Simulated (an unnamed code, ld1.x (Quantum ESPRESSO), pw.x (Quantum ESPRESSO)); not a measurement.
# radium: does the PAW potential hold in the solid?

Ra (Z = 88), PAW, made with ld1.x (Quantum ESPRESSO) 7.5 (PBEsol, scalar-relativistic). Core [Xe] 4f14 5d10, reference 6s2 6p6 6d0 7s2 7p0. Waves: 6s (bound): rcut 2.50, rcutus 3.25 bohr; 7s (bound): rcut 2.50, rcutus 3.25 bohr; 6p (bound): rcut 3.70, rcutus 4.05 bohr; 7p (bound, empty): rcut 3.70, rcutus 4.05 bohr; 6d (bound, empty): rcut 2.85, rcutus 3.80 bohr; 6d channel at 4.5 Ry: rcut 2.85, rcutus 3.80 bohr. Local part: all-electron potential smoothed inside 2.70 bohr (lloc = -1). Core correction: none. Augmentation charge: BESSEL, radius 1.95 bohr.

Crystal test: bcc Ra in pw.x 7.5, no spin, 9³ k-points, Fermi–Dirac smearing 0.01 Ry, cutoffs 40/320 Ry. The lattice is a test structure that the element need not adopt, and mesh and smearing are coarse.

pw.x input:

```
&control
  calculation='scf', prefix='x', pseudo_dir='./', outdir='./tmp', tstress=.true., disk_io='low'
/
&system
  ibrav=0, nat=1, ntyp=1, ecutwfc=40, ecutrho=320, nbnd=12,
  occupations='smearing', smearing='fd', degauss=0.01
/
&electrons
  conv_thr=1e-09, mixing_beta=0.4, electron_maxstep=70
/
ATOMIC_SPECIES
Ra 1.0 Ra.UPF
CELL_PARAMETERS angstrom
  -2.57420247 2.57420247 2.57420247
  2.57420247 -2.57420247 2.57420247
  2.57420247 2.57420247 -2.57420247
ATOMIC_POSITIONS crystal
Ra 0.0000 0.0000 0.0000
K_POINTS automatic
9 9 9 0 0 0
```

```bash
pw.x < Ra.scf.in > Ra.scf.out
```

How does the run end?

Failed (cdiaghg: S matrix not positive definite). The atomic test gives a lowest overlap eigenvalue of -0.40 in the p channel. The ghost test of this file was not conclusive. Its overlap operator is not positive definite. Atomic configuration tests: test run stopped at test 1 of 7 (negative rho). The log shows:

```
Message from routine setup:
     using ibrav=0 with symmetry is DISCOURAGED, use correct ibrav instead
     lattice parameter (alat)  =       8.4256  a.u.
     unit-cell volume          =     460.4524 (a.u.)^3
     number of electrons       =        10.00
     number of Kohn-Sham states=           12
     kinetic-energy cutoff     =      40.0000  Ry
     charge density cutoff     =     320.0000  Ry
     scf convergence threshold =      1.0E-09
     Exchange-correlation= SLA  PW   PSX  PSC
     number of k points=    35  Fermi-Dirac smearing, width (Ry)=  0.0100
     iteration #  1     ecut=    40.00 Ry     beta= 0.40
     Error in routine cdiaghg (38):
     S matrix not positive definite
```
